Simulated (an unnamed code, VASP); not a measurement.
**MgC62: VASP beside the unnamed code**

One calculation is typed for both programs; each brings its own data sets. How far apart do they land? The cell is taken from a series of runs on this material, whose earlier steps may have relaxed, scaled, displaced or heated it; both programs get it as it stands.

Main program and level: unnamed code; plane waves, with VASP 6.6.1 beside it; HSE06.

In doubt: the hybrid run may have settled on a false gap or state, so the values of those runs are not to be relied on; a hybrid run on one k-point, which bears on gaps, levels and energies.

**1. The starting structure**

The cell holds 63 atoms: 62 C and 1 Mg. Its edges and angles: a = 7.108 Å, b = 7.108 Å, c = 7.108 Å, α = 90.0°, β = 90.0°, γ = 90.0°. It derives from C (C (Fd-3m)). Nearest the centre at fractional (0.438, 0.438, 0.562): Mg63 at 0.01 Å, C41 at 2.06 Å, C12 at 2.06 Å, C59 at 2.07 Å, C22 at 2.07 Å, C37 at 2.09 Å, C26 at 2.09 Å, C30 at 2.64 Å. The cell carries charge −1.

**2. The unnamed code: single point, HSE06**

The unnamed code runs on its default PAW (the set named soft_2) files.

A single point takes one fixed geometry, so differences don't come from the geometry; what else differs is listed under the comparison.

The input, input.yaml:

```yaml
crystal:
  lattice:
    - [7.107606, 0.0, 0.0]
    - [0.0, 7.107606, 0.0]
    - [0.0, 0.0, 7.107606]
  atoms:
    - { symbol: C, position: [0.00058929973, 0.00095791194, -0.00129126312] }
    - { symbol: C, position: [-0.00190068372, 0.25032420773, 0.24657116974] }
    - { symbol: C, position: [0.2497904348, -0.00086777626, 0.24724828861] }
    - { symbol: C, position: [0.25183496311, 0.25175885554, -0.00213814918] }
    - { symbol: C, position: [0.12592932774, 0.12614679505, 0.12239695365] }
    - { symbol: C, position: [0.12252928712, 0.37328568094, 0.37106900387] }
    - { symbol: C, position: [0.37346094109, 0.12436569566, 0.37227882554] }
    - { symbol: C, position: [0.37519818787, 0.37585798295, 0.12349603964] }
    - { symbol: C, position: [-0.00127062934, -0.00053922508, 0.49970158595] }
    - { symbol: C, position: [0.00145259125, 0.25176036156, 0.74746136098] }
    - { symbol: C, position: [0.25196196194, 0.00249505326, 0.74733481098] }
    - { symbol: C, position: [0.23798139339, 0.24125952293, 0.48544616135] }
    - { symbol: C, position: [0.12676586443, 0.12733973836, 0.62067892751] }
    - { symbol: C, position: [0.12681515028, 0.37751149763, 0.87249124633] }
    - { symbol: C, position: [0.3786205525, 0.12733570679, 0.87254410826] }
    - { symbol: C, position: [-0.00150180017, 0.50083688539, 0.0008183895] }
    - { symbol: C, position: [-0.00168018956, 0.74977461955, 0.25009777655] }
    - { symbol: C, position: [0.2474026084, 0.5017753026, 0.24722133734] }
    - { symbol: C, position: [0.24930524146, 0.75276483552, 0.00068720378] }
    - { symbol: C, position: [0.12274236021, 0.6257893134, 0.12246933419] }
    - { symbol: C, position: [0.12315524715, 0.87675682671, 0.37380597327] }
    - { symbol: C, position: [0.36143410183, 0.63556069267, 0.36237628225] }
    - { symbol: C, position: [0.37551447346, 0.87629110462, 0.12281278844] }
    - { symbol: C, position: [-0.0007259885, 0.49982078039, 0.4990986637] }
    - { symbol: C, position: [-0.00138075363, 0.75276172619, 0.75000136668] }
    - { symbol: C, position: [0.23649536413, 0.51532223889, 0.76281915514] }
    - { symbol: C, position: [0.248307615, 0.75164993936, 0.49815140362] }
    - { symbol: C, position: [0.12404404322, 0.62665209894, 0.62469664695] }
    - { symbol: C, position: [0.12624290767, 0.87721939041, 0.8730583831] }
    - { symbol: C, position: [0.37461270005, 0.62665576052, 0.87526497936] }
    - { symbol: C, position: [0.37546343324, 0.87589106946, 0.62384102384] }
    - { symbol: C, position: [0.49960770191, -0.00053910212, 0.00058753489] }
    - { symbol: C, position: [0.50065641017, 0.24891571768, 0.24815336387] }
    - { symbol: C, position: [0.74899358893, -0.00119180294, 0.2503059855] }
    - { symbol: C, position: [0.75273636559, 0.25032306768, 0.00120569543] }
    - { symbol: C, position: [0.62593167665, 0.12318148996, 0.12281086604] }
    - { symbol: C, position: [0.63780372032, 0.36132112277, 0.36150663506] }
    - { symbol: C, position: [0.87649293517, 0.1231824302, 0.37337462599] }
    - { symbol: C, position: [0.87663034273, 0.37494148675, 0.12267631299] }
    - { symbol: C, position: [0.49957493731, 0.00053805879, 0.49973528436] }
    - { symbol: C, position: [0.51387102726, 0.24125291708, 0.76134026521] }
    - { symbol: C, position: [0.75205552934, -0.00086463019, 0.74951881836] }
    - { symbol: C, position: [0.75115732432, 0.24891833069, 0.49865540585] }
    - { symbol: C, position: [0.6270297353, 0.1243705786, 0.62584363953] }
    - { symbol: C, position: [0.62824217523, 0.37328835658, 0.8767747679] }
    - { symbol: C, position: [0.87690788843, 0.12614937821, 0.87337020188] }
    - { symbol: C, position: [0.87581330962, 0.37586027347, 0.62410335963] }
    - { symbol: C, position: [0.50021233417, 0.49982098294, 3.807016e-05] }
    - { symbol: C, position: [0.49696567626, 0.74878778446, 0.25096301407] }
    - { symbol: C, position: [0.74836468839, 0.4981610338, 0.25095063113] }
    - { symbol: C, position: [0.74920597772, 0.74977885795, 0.00098769476] }
    - { symbol: C, position: [0.62345488114, 0.6240346041, 0.12564747159] }
    - { symbol: C, position: [0.62322390647, 0.87386305065, 0.37608605488] }
    - { symbol: C, position: [0.87365864421, 0.62403063468, 0.37585919183] }
    - { symbol: C, position: [0.87465295843, 0.87499014523, 0.12464743724] }
    - { symbol: C, position: [0.50116298906, 0.75165184469, 0.75099854555] }
    - { symbol: C, position: [0.75209011373, 0.50177600619, 0.75189924279] }
    - { symbol: C, position: [0.74834626557, 0.74878237132, 0.50234949144] }
    - { symbol: C, position: [0.6369262027, 0.6355548859, 0.63786583107] }
    - { symbol: C, position: [0.62549832312, 0.87675986065, 0.87615561154] }
    - { symbol: C, position: [0.87683633611, 0.62578670044, 0.87656585837] }
    - { symbol: C, position: [0.87649078868, 0.87628981597, 0.62379666934] }
    - { symbol: Mg, position: [0.436834479, 0.43583431176, 0.5625467388] }
  host:
    repeats: [2, 2, 2]
    atoms:
      - { symbol: C, position: [0.0, 0.0, 0.0] }
      - { symbol: C, position: [0.0, 0.5, 0.5] }
      # ... 6 more atoms of the perfect host
total_charge: -1
basis:
  ecutwfc: 420
  xc_grid: 2
hamiltonian:
  xc: hse06
kpoints:
  mp_grid: { grid: [1, 1, 1] }
magnetization:
  spin_polarized: true
  initial_magnetization: 1
  spin_locking: { lock_magnetization: hard }
scf:
  occupations: { method: fermi_dirac, width: 0.01 }
  max_iter: 80
  n_extra_bands: 16
  lower_state_search: "off"
output:
  forces: true
  eigenvalues: true
checkpoint:
  read: "../exc.ground.qm1_M1.run"
  write: "../exc0_qm1_M1.ground.l1.run"
  compress: false
  write_wavefunctions: false
  write_every: 100000
```

Command:

```sh
dft run input.yaml --threads 4 --pin off --max-ram 11304MiB --backend cpu --events-out ev --progress --plain --runs-dir out
```

Numbers of over 12 decimals in the logs are rounded to 6 here.

The log of the run:

```text
Warning: the band count 146 (scf.n_extra_bands) hosts the net moment |M| = 1.0000 μB (N_el = 259) but caps the reachable moment at 2·n_bands − N_el = 33.0000 μB, below the 193 bands that the automatic rule leaves for it — a moment growing past the seed, or the majority channel's smearing tail, pins there with fewer empty majority states than that count leaves; raise or omit scf.n_extra_bands unless the cap is intended
Warning: checkpoint.read: the run can stay near the saved state's solution: 63 site(s) moved relative to the saved geometry (max |Δs| = 4.411e-3 fractional); the SCF starts from the saved state under `checkpoint.density_extrapolation: transplant`, in force with no word given; its orbitals are not used off its sites. A run without `checkpoint.read` takes nothing of the state. A lower free energy from it at the same positions (and U, V and field ramp, if any), with starting moments typed, shows a solution that this start missed, and an equal or higher one rules none out (checkpoint.read, Limitations, in the input reference)
scf.n_extra_bands = 16 over 130 filled bands (N_el = 259.0): the run solves 146 bands
exact exchange: scf.exx.singularity resolves to wigner_seitz, which cuts the screened interaction at the faces of the exchange supercell's Wigner-Seitz cell, so that each pair interacts once, at the shortest of its separations (the periodic images that this leaves out come, for a point-like exchange hole, to about 0.126 eV on a filled level). The cut falls within the interaction's reach, and what an exchange supercel [...]
Engine: dft, aarch64-unknown-linux-gnu
Pseudopotentials: kind: paw
Pseudopotential: C, paw, valence charge 4, recommended cutoff 420 eV (normal), C.paw
Pseudopotential: Mg, paw, valence charge 10, recommended cutoff 420 eV (normal), Mg.paw
Functional definition: HSE06
  parameter a = 0.25
  parameter omega = 0.11/bohr
  exchange = pbe_x - a*pbe_x_sr(omega) + a*exact_x_sr(omega)
  correlation = pbe_c
Crystal: 63 atoms, lattice volume = 359.062 Å³
Basis set: ecut = 420 eV, 7075 PW (Γ), exchange–correlation on 96×96×96 points (8 copies of the dense FFT grid, shifted against one another)
Bands: 146, of which v1, the nominal top of the filled ones, is band 130 counted from 1 (129 counted from 0)
Symmetry: 1 space group operations
Space group: P1 (ITA 1), of the structure as read, at distance tolerance 7.1e-5 Å
Magnetic group: BNS 1.1 (UNI 1), of the structure as read, at distance tolerance 7.1e-5 Å
k-points: 1
Non-local potential: C, projectors of the file, l = 0: 2, l = 1: 2, l = 2: 1
Non-local potential: Mg, projectors of the file, l = 0: 3, l = 1: 2, l = 2: 1
PAW form: soft (Blöchl's): semilocal exchange-correlation on the pseudo side does not see the compensation charge
PAW frozen core: C, regenerated for the run's functional, and the local potential with it (the file was generated under x = pbe(κ = 0.804, μ = 0.219515), c = pbe(β = 0.066725))
PAW frozen core: Mg, regenerated for the run's functional, and the local potential with it (the file was generated under x = pbe(κ = 0.804, μ = 0.219515), c = pbe(β = 0.066725))
PAW one-centre angular grid: C, 110 points (default); XC on 64 Gauss nodes
PAW one-centre angular grid: Mg, 110 points (default); XC on 96 Gauss nodes
Initial density: read from a saved state, or passed on in memory by an earlier SCF of this step, an earlier step, the calling program or the single point that the run made first, carried with its atoms to this geometry
Starting moments: Σ|m| = 1 μB on 63 of 63 sites; this step starts from the density that it was given
Initial wavefunctions: pseudopotential atomic-orbital guess
Functional: x = pbe(κ = 0.804, μ = 0.219515), c = pbe(β = 0.066725), warm-up for x = pbe(κ = 0.804, μ = 0.219515) + 0.25 (exact − pbe) at short range (hse, ω = 0.207870 Å⁻¹), c = pbe(β = 0.066725); HSE06 as pw.x's `hse` composes it (authors' and Libxc's form: `xc: wpbeh`)
[...]
Free energy (F): -17450.256120 eV
Frozen-core exchange: fock
Harris-Foulkes:  -17450.256120 eV  (|F-HF|=3.49e-10)
Internal energy: -17450.256120 eV  (E = F + TS)
E sigma→0 (E₀):  -17450.256120 eV
Fermi energy:    14.981680 (↑ 14.981680, ↓ 14.777950) eV
--- Per-component energies (eV) ---
  E_band       = 450.041415
  E_kinetic    = 5868.545006
  E_local      = -5170.886222  (includes V_loc(G=0)·N_el)
  E_nonlocal   = 1727.310252
  E_hartree    = 1338.994482
  E_xc         = -2489.097973
  E_vxc        = -3060.658997  (∫ρ·V_xc dr)
  E_exx        = -624.275826  (= α·E_x^exact, valence–valence)
  E_paw        = -6406.027601  (= ΣΔE_a)
  E_vpaw       = -343.706476  (= ΣTr[D̂ρ^β])
  E_aug_tail   = 0.000492  (compensation charges beyond the density's cutoff)
  E_ewald      = -11693.716317
  E_core_change = -1.102412  (= ΣΔE_core)
  E_smearing   = -0.000000  (= −TS)
  E_closure    = -0.000000  (closes the sum)
  E_deformation_potential = -21.799849  (in the stress; not in F)
  Σ components = -17450.256120   (vs F -17450.256120, Δ=0.00e0)
--- Forces (eV/Å), atoms counted from 1 ---
  atom   1  C      0.00111142    -0.00032502     0.00030545
  atom   2  C      0.00000564    -0.00136628     0.00077654
  atom   3  C     -0.00050716    -0.00080055     0.00106738
  atom   4  C      0.00075763    -0.00040706    -0.00184422
  atom   5  C      0.00101029    -0.00104688     0.00000001
  atom   6  C      0.00215747     0.00027056     0.00085502
  atom   7  C      0.00085670     0.00001507     0.00034003
  atom   8  C      0.00064448     0.00034953    -0.00015300
  atom   9  C     -0.00089651    -0.00097965    -0.00058219
  atom  10  C     -0.00030987    -0.00008298     0.00143554
  atom  11  C      0.00192234     0.00063937     0.00085156
  atom  12  C      0.00163349     0.00084855     0.00016765
  atom  13  C      0.00222093    -0.00117368     0.00079643
  atom  14  C     -0.00060794     0.00098671     0.00143556
  atom  15  C      0.00070677    -0.00045883    -0.00201708
  atom  16  C     -0.00147903    -0.00090535    -0.00196468
  atom  17  C      0.00040092     0.00156078     0.00155959
  atom  18  C      0.00132398     0.00040300     0.00123607
  atom  19  C      0.00186258     0.00095675    -0.00115318
  atom  20  C      0.00079563     0.00119494     0.00133983
  atom  21  C      0.00041374     0.00033024     0.00012828
  atom  22  C      0.00035173    -0.00009637     0.00230130
  atom  23  C     -0.00114028     0.00038251     0.00110517
  atom  24  C      0.00100283     0.00054313     0.00001149
[...]
atom  56  C     -0.00129718     0.00050433     0.00015519
  atom  57  C     -0.00109062     0.00040739     0.00066094
  atom  58  C     -0.00117180     0.00229107    -0.00072210
  atom  59  C      0.00003640     0.00299410     0.00143034
  atom  60  C     -0.00006305     0.00018979    -0.00144325
  atom  61  C     -0.00050818     0.00154959    -0.00071988
  atom  62  C      0.00053709     0.00061182    -0.00004943
  atom  63  Mg    -0.00480003    -0.00260462    -0.00357797
  max |Σ_I F_I| component: 2.21e-4 eV/Å
--- Band table (eV) ---
  k-point 0 ↑: bands = [... 126 lower, 12.4300, 13.1286, 13.2995, 14.5526, 15.4108, 18.3532, 18.3958, 18.4948, ... 12 higher]
  k-point 0 ↓: bands = [... 126 lower, 12.4624, 13.5739, 13.9756, 15.5803, 15.7747, 18.3693, 18.4036, 18.5021, ... 12 higher]
```

The job ended after 1.9 min (4 threads of Arm Neoverse V1, shared host; peak memory 1 GiB).

[end of part 1 of 2]

[Lines on the potential files, build, host, timing and source positions are cut from VASP's logs without a mark.]

[Logs are printed without paths, hosts, clocks, repeated set-up lines and the standing remarks that a program may print on its own settings, such as how far it seeks lower states.]

[Hosts, paths, dates, database ids (printed as entryN), source tags and the programs' standing remarks are cut or masked in the printed files.]

[VASP runs that did not converge can be left out without a line of their own.]
